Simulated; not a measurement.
# Run, Sr4Ca4GaGe3

Input file of the program:

```yaml
crystal:
  lattice:
    - [7.911626, 0.12606, -0.109766]
    - [0.076793, 5.007227, 0.047483]
    - [-0.124088, 0.088116, 8.963969]
  atoms:
    - { symbol: Ca, position: [0.203907, 0.306926, 0.067816] }
    - { symbol: Ca, position: [0.330238, 0.781394, 0.598422] }
    - { symbol: Ca, position: [0.621873, 0.230944, 0.394458] }
    - { symbol: Ca, position: [0.82403, 0.702666, 0.97193] }
    - { symbol: Sr, position: [0.017522, 0.221108, 0.672797] }
    - { symbol: Sr, position: [0.450313, 0.766661, 0.181854] }
    - { symbol: Sr, position: [0.472038, 0.300957, 0.831936] }
    - { symbol: Sr, position: [0.967561, 0.841224, 0.334063] }
    - { symbol: Ge, position: [0.2776, 0.175744, 0.413962] }
    - { symbol: Ge, position: [0.229208, 0.78963, 0.905514] }
    - { symbol: Ge, position: [0.753253, 0.159219, 0.136181] }
    - { symbol: Ga, position: [0.746056, 0.784112, 0.565496] }
kpoints:
  mp_grid: { grid: [3, 4, 2], shift: [0.5, 0.0, 0.5] }
magnetization:
  spin_polarized: false
scf:
  occupations: { method: fermi_dirac }
  lower_state_search: "off"
  max_iter: 200
hamiltonian:
  pseudopotentials: { kind: paw }
  xc: pbe
basis:
  ecutwfc: 420
  fft_grid_basis: typed
output:
  forces: true
  stress: true
  eigenvalues: true
  bader: true
  populations: true
  elf: true
  write_potential: true
  volumetric_format: npy
  dos:
    e_range: [-12, 8]
    de: 0.05
    projected: { site_lists: { Ca: [Ca], Ga: [Ga], Ge: [Ge], Sr: [Sr] } }
    method: { smearing: { sigma: 0.1, scheme: gaussian } }
checkpoint:
  read: saved_state
```

The saved state is an earlier solution for the same cell, perhaps on another mesh. 

Output (shortened):

```
Pseudopotentials: kind: paw
Pseudopotential: Ca, paw, valence charge 10, recommended cutoff 420 eV (normal), Ca.paw
Pseudopotential: Sr, paw, valence charge 10, recommended cutoff 420 eV (normal), Sr.paw
Pseudopotential: Ge, paw, valence charge 14, recommended cutoff 420 eV (normal), Ge.paw
Pseudopotential: Ga, paw, valence charge 13, recommended cutoff 420 eV (normal), Ga.paw
Functional definition: PBE
  exchange = pbe_x(kappa = kappa, mu = beta*pi^2/3)
  correlation = pbe_c(beta = beta)
Crystal: 12 atoms, lattice volume = 354.921 Å³
Basis set: ecut = 420 eV, 6935 PW (Γ), exchange–correlation on 108×72×120 points (8 copies of the dense FFT grid, shifted against one another)
Bands: 81, of which v1, the nominal top of the filled ones, is band 68 counted from 1 (67 counted from 0)
Symmetry: 1 space group operations
Space group: P1 (ITA 1), of the structure as read, at distance tolerance 7.1e-5 Å
k-points: 12 of 24 (time reversal used)
Initial density: read from a saved state, or passed on in memory by an earlier SCF of this step, an earlier step, the calling program or the single point that the run made first
Functional: x = pbe(κ = 0.804, μ = 0.2195), c = pbe(β = 0.0667)
Free energy (F): -38114.7008 eV
Harris-Foulkes:  -38114.7008 eV  (|F-HF|=7.90e-9)
Internal energy: -38114.5245 eV  (E = F + TS)
E sigma→0 (E₀):  -38114.6127 eV
Entropy (-TS):   -0.1763 eV (-14.690 meV/atom)
Fermi energy:    7.8456 eV
--- Per-component energies (eV) ---
  E_band       = -1445.7418
  E_kinetic    = 2558.5076
  E_local      = -16039.2676  (includes V_loc(G=0)·N_el)
  E_nonlocal   = 2739.1398
  E_hartree    = 6323.7911
  E_xc         = -1543.8570
  E_vxc        = -1592.3715  (∫ρ·V_xc dr)
  E_paw        = -22253.8911  (= ΣΔE_a)
  E_vpaw       = -1759.3311  (= ΣTr[D̂ρ^β])
  E_aug_tail   = 0.0008  (compensation charges beyond the density's cutoff)
  E_ewald      = -9898.9481
  E_smearing   = -0.1763  (= −TS)
--- Forces (eV/Å), atoms counted from 1 ---
  atom   1  Ca    -1.5623    -0.8865     1.1806
  atom   2  Ca     0.7516    -1.7567     0.0293
  atom   3  Ca    -0.0869     1.3731     1.8760
  atom   4  Ca     0.3837    -0.2391    -1.0991
  atom   5  Sr    -0.8289     0.6031     0.4463
  atom   6  Sr     0.6467    -0.1039     0.9852
  atom   7  Sr     1.6810    -0.7327    -0.7842
  atom   8  Sr     1.3949    -1.1613    -0.8257
  atom   9  Ge    -0.8913     2.0693    -0.9753
  atom  10  Ge    -0.4705     0.2228    -0.1372
  atom  11  Ge    -0.1112     1.6105    -2.5197
  atom  12  Ga    -0.9067    -0.9986     1.8239
--- Stress (GPa, compression-positive) ---
        6.1848      -1.5824      -0.5903
       -1.5824       4.3211      -0.2626
       -0.5903      -0.2626       7.4919
  P = ⅓ Tr σ = 5.9993 GPa (59.993 kbar)
```

Total energies depend on the potentials used, so only differences within one code and one set of settings carry meaning.

Origin: a cell with a point defect, so it need not be a known compound. Caveats: the k mesh is coarse if the cell is a metal; atoms or cell far from equilibrium.

The run behind this (12 atoms in its input) took 68 s (wall time) on 2 threads (processor not recorded). The program was a development build.
